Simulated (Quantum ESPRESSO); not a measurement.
A calculation with Quantum ESPRESSO 7.5 of NaHgH2 (ASE script, structure from a P1 CIF):

Contents of run.py:

```python
import numpy as np
from ase.calculators.espresso import Espresso, EspressoProfile
from ase.io import read

atoms = read('NaHgH2.cif')

input_data = {
    'control': {'calculation': 'scf', 'prefix': 'pwscf', 'outdir': './tmp', 'tprnfor': True, 'tstress': True, 'disk_io': 'nowf'},
    'system': {'ecutwfc': 60.0, 'ecutrho': 480.0, 'nbnd': 23, 'occupations': 'smearing', 'smearing': 'fd', 'degauss': 0.00367493},
    'electrons': {'conv_thr': 8e-10, 'electron_maxstep': 120, 'mixing_beta': 0.5},
}
pseudopotentials = {'Na': 'na_pbe_v1.5.uspp.F.UPF', 'H': 'H.pbe-rrkjus_psl.1.0.0.UPF', 'Hg': 'Hg_ONCV_PBE-1.0.oncvpsp.upf'}
profile = EspressoProfile(command='pw.x', pseudo_dir='pseudo')
dft = Espresso(profile=profile, input_data=input_data, pseudopotentials=pseudopotentials, kpts=(7, 7, 8), koffset=(0, 0, 0))
atoms.calc = dft

print(f'energy {atoms.get_potential_energy():.8f} eV')
print('forces (eV/A)')
print(np.round(atoms.get_forces(), 6))
print('stress (eV/A^3, Voigt)')
print(np.round(atoms.get_stress(), 8))
print(f'Fermi level {dft.get_fermi_level():.4f} eV')
```

File NaHgH2.cif:

```cif
data_NaHgH2
_cell_length_a 4.09121494
_cell_length_b 4.09121494
_cell_length_c 3.47236766
_cell_angle_alpha 96.05859119
_cell_angle_beta 96.05859119
_cell_angle_gamma 96.94847763
_space_group_name_H-M_alt 'P1'
_space_group_name_Hall 'P 1'
_space_group_IT_number 1
loop_
_space_group_symop_operation_xyz
'x,y,z'
loop_
_atom_site_label
_atom_site_type_symbol
_atom_site_symmetry_multiplicity
_atom_site_Wyckoff_symbol
_atom_site_fract_x
_atom_site_fract_y
_atom_site_fract_z
_atom_site_occupancy
Na1 Na 1 a 0.2627520000 0.7372480000 0.5000000000 1
Hg1 Hg 1 a 0.9016829900 0.0983170100 0.0000000000 1
H1 H 1 a 0.1231410000 0.2834740000 0.8906199900 1
H2 H 1 a 0.7165260000 0.8768590000 0.1093800100 1
```

Potentials or basis: SSSP 1.3 efficiency PBE.

Run with:

```console
$ OMP_NUM_THREADS=1 python run.py
```

The cell was built by a generator and needn't be a form met in nature.

Question: Write the same calculation in another form: native input, structure typed inline.

Answer: As run:

The input pw.in:

```
&CONTROL
  calculation = 'scf'
  prefix = 'pwscf'
  outdir = './tmp'
  pseudo_dir = './pseudo'
  tprnfor = .true.
  tstress = .true.
  disk_io = 'nowf'
/
&SYSTEM
  ibrav = 0
  nat = 4
  ntyp = 3
  ecutwfc = 60
  ecutrho = 480
  nbnd = 23
  occupations = 'smearing'
  smearing = 'fd'
  degauss = 0.00367493
/
&ELECTRONS
  conv_thr = 8d-10
  electron_maxstep = 120
  mixing_beta = 0.5
/
ATOMIC_SPECIES
Na    22.9898 na_pbe_v1.5.uspp.F.UPF
Hg   200.5920 Hg_ONCV_PBE-1.0.oncvpsp.upf
H      1.0080 H.pbe-rrkjus_psl.1.0.0.UPF
CELL_PARAMETERS angstrom
   2.7122984600   -3.0629196500    0.0000000000
   2.7122984600    3.0629196500    0.0000000000
  -0.5528151000    0.0000000000    3.4280800200
ATOMIC_POSITIONS crystal
Na     0.2627520000    0.7372480000    0.5000000000
Hg     0.9016829900    0.0983170100    0.0000000000
H      0.1231410000    0.2834740000    0.8906199900
H      0.7165260000    0.8768590000    0.1093800100
K_POINTS automatic
7 7 8 0 0 0
```

Potentials or basis: SSSP 1.3 efficiency PBE.

Run with:

```sh
$ OMP_NUM_THREADS=1 pw.x -in pw.in > pw.out
```

Both were run:

|  | ASE script, structure from a P1 CIF | native input, structure typed inline |
| --- | --- | --- |
| Pressure | 49.1 GPa | 49.1 GPa |
| Largest force | 19.197 eV/Å | 19.197 eV/Å |
| Band gap on the k mesh | none (metal or under the smearing width) | none (metal or under the smearing width) |

Keys that steer only the numerical path or the files written may differ.

Caveat: the pressure on the cell as given is tens of GPa; forces of over 1 eV/Å show positions far from the minimum, so gaps and moduli don't describe the material at rest.

Timing: of two timed runs behind this (PBE single point; inputs of 4 atoms), the shorter took 61 s of wall time and the longer 1.7 min, on one thread of Intel Xeon 6975P-C (Granite Rapids). The hosts were shared with other jobs.
